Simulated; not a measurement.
Structure: SnF2 (2H monolayer), at its r2SCAN minimum. The sheet's in-plane cell has a = 3.599 Å, b = 3.599 Å (γ = 120.0°), and its outermost atoms lie 2.51 Å apart along the normal. Sn has 6 F at 2.43 Å; F has 3 Sn at 2.43 Å and 1 F at 2.51 Å.

The questions ask for values computed with an electronic-structure code on this geometry. Spin-unpolarised throughout. Whether this structure exists isn't addressed.

Given (12×12×1 mesh): PBE gives an indirect gap of 2.34 eV, from K to M; the least direct gap is 2.72 eV at M.

Task: Estimate the gap with LDA on 12×12×1.

Result: The LDA gap is indirect, 2.33 eV (K to M), below the direct gap of 2.72 eV at M. The gap differs by -0.01 eV from PBE's.

Task: Estimate the gap with r2SCANh on 6×6×1.

Result: The r2SCANh gap is indirect, 3.12 eV (K to M), below the direct gap of 3.52 eV at M. The gap differs by +0.78 eV from PBE's.

Task: How does the gap change from PBE to PBE0 (6×6×1)?

Result: PBE0 gives an indirect gap of 3.86 eV, from K to M; the least direct gap is 4.27 eV at M. The gap differs by +1.52 eV from PBE's.

Task: Estimate the gap with Hartree-Fock on 6×6×1.

Result: The Hartree-Fock gap is indirect, 8.89 eV (K to M), below the direct gap of 9.35 eV at M. The gap differs by +6.55 eV from PBE's.

No spin-orbit coupling is included; it can move band edges with weight on the heavy atoms by tenths of an eV.

The meshes of the hybrids are coarse, so their gaps aren't converged to the digits shown.

Run times: 7 timed runs behind this (inputs of 3 atoms) took 5.2 s to 2 min of wall time each (median 40 s), on 2 threads of AMD EPYC 7R13 (Zen 3), plus one NVIDIA H100 GPU for 5 of the runs. For example: LDA single point, 5.2 s on 2 threads; PBE relaxation, 2 min on one NVIDIA H100 GPU, with 2 threads. This isn't a like-for-like benchmark. The hosts were shared, so the times are rough. The program was a development build.
